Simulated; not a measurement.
All numbers below come from DFT PBE, scalar-relativistic, plane waves, PAW. Several structures of MgNi₃Te₄ were relaxed, and the powder pattern of one of them was computed from 10° to 70° in 2θ (λ = 1.5406 Å; lines under 1 % are left out).

Cu Kα1 powder pattern (kinematic, no thermal factors).
2θ (°) (relative intensity): 15.76 (4), 23.74 (3), 26.29 (2), 29.73 (100), 31.84 (3), 34.78 (9), 40.10 (2), 40.93 (46), 44.12 (51), 44.89 (2), 47.14 (1), 47.86 (11), 50.71 (2), 54.12 (18), 55.43 (8), 55.43 (4), 57.37 (2), 61.13 (3), 61.75 (13), 63.56 (7), 66.53 (1), 67.12 (4)

Question: Which structure gives it?
A.

```cif
data_structure
_symmetry_space_group_name_H-M 'P-3m1'
_symmetry_Int_Tables_number 164
_cell_length_a 4.1015
_cell_length_b 4.1015
_cell_length_c 11.2348
_cell_angle_alpha 90.000
_cell_angle_beta 90.000
_cell_angle_gamma 120.000
_cell_volume 163.68
loop_
_atom_site_label
_atom_site_type_symbol
_atom_site_symmetry_multiplicity
_atom_site_Wyckoff_symbol
_atom_site_fract_x
_atom_site_fract_y
_atom_site_fract_z
_atom_site_occupancy
Mg1 Mg 1 a 0.00000 0.00000 0.00000 1
Ni1 Ni 1 b 0.00000 0.00000 0.50000 1
Ni2 Ni 2 c 0.00000 0.00000 0.26184 1
Te1 Te 2 d 0.33333 0.66667 0.15631 1
Te2 Te 2 d 0.33333 0.66667 0.61132 1
```

B.

```cif
data_structure
_symmetry_space_group_name_H-M 'P-43m'
_symmetry_Int_Tables_number 215
_cell_length_a 5.9125
_cell_length_b 5.9125
_cell_length_c 5.9125
_cell_angle_alpha 90.000
_cell_angle_beta 90.000
_cell_angle_gamma 90.000
_cell_volume 206.69
loop_
_atom_site_label
_atom_site_type_symbol
_atom_site_symmetry_multiplicity
_atom_site_Wyckoff_symbol
_atom_site_fract_x
_atom_site_fract_y
_atom_site_fract_z
_atom_site_occupancy
Mg1 Mg 1 a 0.00000 0.00000 0.00000 1
Ni1 Ni 3 c 0.00000 0.50000 0.50000 1
Te1 Te 4 e 0.27273 0.27273 0.72727 1
```

C.

```cif
data_structure
_symmetry_space_group_name_H-M 'P-4m2'
_symmetry_Int_Tables_number 115
_cell_length_a 4.2122
_cell_length_b 4.2122
_cell_length_c 11.6527
_cell_angle_alpha 90.000
_cell_angle_beta 90.000
_cell_angle_gamma 90.000
_cell_volume 206.75
loop_
_atom_site_label
_atom_site_type_symbol
_atom_site_symmetry_multiplicity
_atom_site_Wyckoff_symbol
_atom_site_fract_x
_atom_site_fract_y
_atom_site_fract_z
_atom_site_occupancy
Mg1 Mg 1 c 0.50000 0.50000 0.50000 1
Ni1 Ni 2 e 0.00000 0.00000 0.77159 1
Ni2 Ni 1 b 0.50000 0.50000 0.00000 1
Te1 Te 2 g 0.50000 0.00000 0.88674 1
Te2 Te 2 g 0.50000 0.00000 0.34288 1
```

Answer: A. Its strongest line, at 2θ = 29.73°, has d = λ/(2 sin θ) = 3.002 Å and is the (1 0 2) reflection of the conventional P-3m1 cell with a = 4.102 Å, c = 11.235 Å. The others have their strongest lines at 26.1° (B); 26.1° (C).

The cells needn't be stable.
